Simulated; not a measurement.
**What DFT gives for Cu$_{7}$Sn$_{4}$S$_{12}$**

```
CELL_PARAMETERS angstrom
4.55735 -0.00034 6.46465
3.41921 -5.93752 0.00241
5.74982 5.96648 -6.49366
ATOMIC_POSITIONS crystal
Cu 0.58529 0.37910 0.51981
Cu 0.23479 0.86304 0.70486
Cu 0.74983 0.34904 0.19134
Cu 0.39930 0.84759 0.35866
Cu 0.88878 0.40318 0.86488
Cu 0.41756 0.37020 0.84542
Cu 0.88632 0.89055 0.36263
Sn 0.20914 0.37654 0.20703
Sn 0.73476 0.87138 0.71271
Sn 0.06252 0.36092 0.52138
Sn 0.57176 0.88350 0.03113
S 0.47312 0.52037 0.33916
S 0.01889 0.98900 0.84721
S 0.33702 0.49988 0.66668
S 0.82908 0.97442 0.19249
S 0.16490 0.93748 0.49616
S 0.63216 0.42364 0.98137
S 0.15127 0.50860 0.96924
S 0.63511 0.98796 0.45882
S 0.30841 0.98719 0.18892
S 0.81086 0.47146 0.64986
S 0.45184 0.00901 0.79603
S 0.95870 0.50085 0.32570
```

Method: PBE, collinear spin; PAW, plane waves to 420 eV, 3×3×2 (shifted by 0.5, 0.5, 0 steps) mesh, fermi-dirac occupations (width 0.1 eV), atoms fixed.

The state carries no moments; the state need not be the lowest.

Question: Which atom feels the largest force, and which way?

Answer: The largest is on S15: 4.65 eV/Å, components (-1.81, -3.90, 1.76). It makes 173° with the line to a nearest neighbour, Cu7 at 1.93 Å, pointing away from it.

Question: Give the Bader charges.

Answer: Bader charges in e: Cu +0.51 to +0.55, Sn +1.10 to +1.27, S -0.78 to -0.65. In the mean Sn gives up most and S takes most.

Question: Is there a gap?

Answer: It is a metal, with about 11 states/eV a cell as the mean within 0.25 eV of the Fermi level, mostly S p (60 %) and Cu d (30 %).

Question: Is the cell too large or too small?

Answer: The pressure is -1.2 GPa (compression positive), so with the atoms held at these fractions the cell would first shrink; the forces are large, so a full relaxation may end otherwise. The principal stresses -3.2, -1.5, 1.1 GPa differ, so its shape would change too.

Question: Is it stable against the elements?

Answer: -0.11 eV an atom against the elements' usual phases (free molecules for gases, crystals otherwise, with no correction for O₂ or N₂), so it is bound against them; other compounds may still compete. Relaxing would lower it.

Origin: a cell with a point defect, so it need not be a known compound. Caveats: the k mesh is coarse if the cell is a metal; atoms or cell far from equilibrium.

Run time: the run behind this (23 atoms in its input) took 2.1 min on 4 threads (processor not recorded). The program was a development build.
